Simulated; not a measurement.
## Energy ranking of Hf5Br structures

Theory: DFT PBE, scalar-relativistic, plane waves, PAW. Settings: cutoff 420 eV, Γ-centred meshes spaced at most about 0.3 Å⁻¹, and about 0.25 Å⁻¹ or finer for metals (2π included), Gaussian smearing. No spin polarisation.

The zero of energy is the elements' standard structures at the same level; no fitted shifts are applied. The references include crystalline Br.

These are static total energies at zero pressure. Only the structures computed here compete, so a lower one can exist. These runs have no spin–orbit coupling, which can matter for Hf. A magnetic state wasn't ruled out in cells without spin, among them P-62m, F-43m at 24.0 Å³/atom, P6/mmm at 39.2 Å³/atom, P6/mmm at 25.9 Å³/atom, P4/mmm and others. The reference form of Br is held partly by dispersion forces, which this level lacks.

Invented guesses were relaxed alike, and ends that match in structure were merged. ΔE counts from the first row. Coordination counts Hf atoms around Br (those within 1.25 times the shortest such distance or 1.15 times the sum of covalent radii, 1.27 where that leaves under three; a plus sign parts nearer from farther groups; the shortest distance is added where it exceeds 1.18 times the sum of covalent radii). The ends were matched against large subsets of the Crystallography Open Database and the Materials Project, so a missing match doesn't prove that a structure is unreported.

```csv
#,reached from,type and space group,atoms,Å³/atom,coordination,ΔE (meV/atom),gap on mesh (eV),in databases
1,Mg5Ga type (P-62m),P-62m (No. 189),6,22.2,Br 12,0,0.00,no match
2,HoCu5 type (F-43m),F-43m (No. 216),6,24.0,Br 16,354,0.00,no match
3,random cell,P6/mmm (No. 191),6,39.2,Br 2,512,0.00,no match
4,SmNi5 type (P6/mmm),P6/mmm (No. 191),6,25.9,Br 6+12,570,0.00,no match
5,random cell,P4/mmm (No. 123),6,28.4,Br 4,1048,0.00,no match
6,random cell,F-43m (No. 216),6,41.7,Br 12+6 from 4.1 Å,1993,0.00,no match
```

The lowest: Space group P-62m (No. 189), hexagonal, a = 5.459 Å, c = 5.170 Å. Hf on a site of symmetry m2m is surrounded by 10 Hf at 3.14–3.17 Å and 2 Br at 3.17 Å; Hf on a site of symmetry -6 is surrounded by 3 Br at 3.15 Å and 9 Hf at 3.15–3.16 Å; around Br lie 12 Hf at 3.15–3.17 Å. Its energy over the elements is +0.21 eV/atom. A positive value: parting into the elements would lower its energy. An observed structure of this formula, if there is one, may be missing.

```
CELL_PARAMETERS angstrom
5.45888 0.00000 0.00000
-2.72944 4.72753 0.00000
0.00000 0.00000 5.17034
ATOMIC_POSITIONS crystal
Hf 0.66499 0.00000 0.50000
Hf 0.00000 0.66499 0.50000
Hf 0.33501 0.33501 0.50000
Hf 0.33333 0.66667 0.00000
Hf 0.66667 0.33333 0.00000
Br 0.00000 0.00000 0.00000
```

The second: Space group F-43m (No. 216), cubic, a = 8.323 Å. Hf on a site of symmetry 3m is surrounded by 3 Hf at 2.86 Å, 3 Hf at 3.03 Å, 3 Hf at 3.44 Å and 3 Br at 3.46 Å; around Hf on a site of symmetry -43m lie 12 Hf at 3.44 Å and 4 Br at 3.60 Å; Br is surrounded by 16 Hf at 3.46–3.60 Å. Counting Hf atoms around Br, the first has Br 12 and the second has Br 16. Cells relaxed within their symmetry can be saddle points. Some candidate types were left out of the draw beforehand, so a known form may be missing.
